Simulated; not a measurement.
CdTe (wurtzite), relaxed with r2SCAN in a PAW code. The symmetry is P6_3mc (No. 186, hexagonal); a = 4.634 Å, c = 7.596 Å in the conventional setting, 35.32 Å³ an atom. Cd is surrounded by 4 Te at 2.84 Å; Te is surrounded by 4 Cd at 2.84 Å.

The axes x, y and z are those of this cell:
```
CELL_PARAMETERS angstrom
4.63411 0.00000 0.00000
-2.31705 4.01326 0.00000
0.00000 0.00000 7.59631
ATOMIC_POSITIONS crystal
Cd 0.33333 0.66667 0.00027
Cd 0.66667 0.33333 0.50027
Te 0.33333 0.66667 0.37473
Te 0.66667 0.33333 0.87473
```

Unstrained: The PBE gap is direct at Γ: 0.696 eV. With r2SCAN the gap is 1.208 eV and direct, at Γ. The HSE06 gap is direct at Γ: 1.548 eV. Meshes: PBE 6×6×4, r2SCAN 6×6×4, HSE06 6×6×2. Strains are changes of length per length, and xy shears are angles. After each strain the atoms were relaxed again with r2SCAN within the symmetry that the strain leaves, so tilts or polar shifts that break it weren't tested; points keep the names that they have in the unstrained zone. Values at 0 K without nuclear motion; spin polarisation is off, and the phase may be a hypothetical one.

(1) Estimate what xy shear, engineering strain (angle) -5.0 % does to the gap.

(2) For epitaxial +1.5 % in the xy plane, how far does the free direction move, and what happens to the gap?

(3) Apply isotropic -1.5 % on every length. How far does the gap move, against the unstrained cell?

(4) For epitaxial +5.0 % in the xy plane, how far does the free direction move, and what happens to the gap?

(5) Order the strained cells by their HSE06 gap, smallest first.
A. epitaxial +1.5 % in the xy plane
B. isotropic -1.5 % on every length
C. xy shear, engineering strain (angle) -5.0 %
D. epitaxial +5.0 % in the xy plane

Answers

(1) PBE: the gap goes from 0.696 to 0.596 eV (-0.100 eV); with r2SCAN the top three valence levels at Γ, grouped 2+1 from the top over 65 meV, become 1+1+1 over 187 meV. r2SCAN: the gap goes from 1.208 to 1.103 eV (-0.105 eV). HSE06: the gap goes from 1.548 to 1.440 eV (-0.108 eV). The r2SCAN energy rises by 3.6 meV an atom.

(2) The normal strain at zero normal stress is -1.19 %, 0.79 of the in-plane strain with the sign turned. PBE: the gap goes from 0.696 to 0.634 eV (-0.062 eV); with r2SCAN the top three valence levels at Γ, grouped 2+1 from the top over 65 meV, become 1+2 over 55 meV. r2SCAN: the gap goes from 1.208 to 1.143 eV (-0.065 eV). HSE06: the gap goes from 1.548 to 1.483 eV (-0.065 eV).

(3) PBE: the gap goes from 0.696 to 0.837 eV (+0.141 eV); with r2SCAN the top three valence levels at Γ, grouped 2+1 from the top over 65 meV, become 2+1 over 74 meV. r2SCAN: the gap goes from 1.208 to 1.361 eV (+0.153 eV). HSE06: the gap goes from 1.548 to 1.708 eV (+0.160 eV). The r2SCAN energy rises by 9.1 meV an atom.

(4) The normal strain at zero normal stress is -3.74 %, 0.75 of the in-plane strain with the sign turned. PBE: the gap goes from 0.696 to 0.437 eV (-0.259 eV); least and direct gap lie within 0.04 eV, so its kind isn't settled; with r2SCAN the top three valence levels at Γ, grouped 2+1 from the top over 65 meV, become 1+2 over 206 meV. r2SCAN: the gap goes from 1.208 to 0.908 eV (-0.300 eV). HSE06: the gap goes from 1.548 to 1.228 eV (-0.320 eV).

(5) D (1.23 eV), C (1.44 eV), A (1.48 eV), B (1.71 eV).

Spin-orbit coupling is left out, which matters wherever the heavy atoms make up the band edges.

The meshes of the hybrids are coarse, so their gaps aren't converged to the digits shown.

The splittings at Γ are without spin-orbit coupling, which regroups them where it is of like size or larger.

Wall times with 4 atoms in the input: PBE single point (5 runs), 3.5 to 8.3 s each; r2SCAN single point (5 runs), 6.6 to 16 s each; HSE06 single point (5 runs), 76 s to 2.4 min each. They ran on 4 threads of Arm Neoverse V2. Launch command: `dft run input.yaml --threads 4 --pin off --max-ram 4608MiB --backend cpu --events-out ev --progress --plain --runs-dir out`. This isn't a like-for-like benchmark. The hosts were shared with other jobs. The program was a development build.
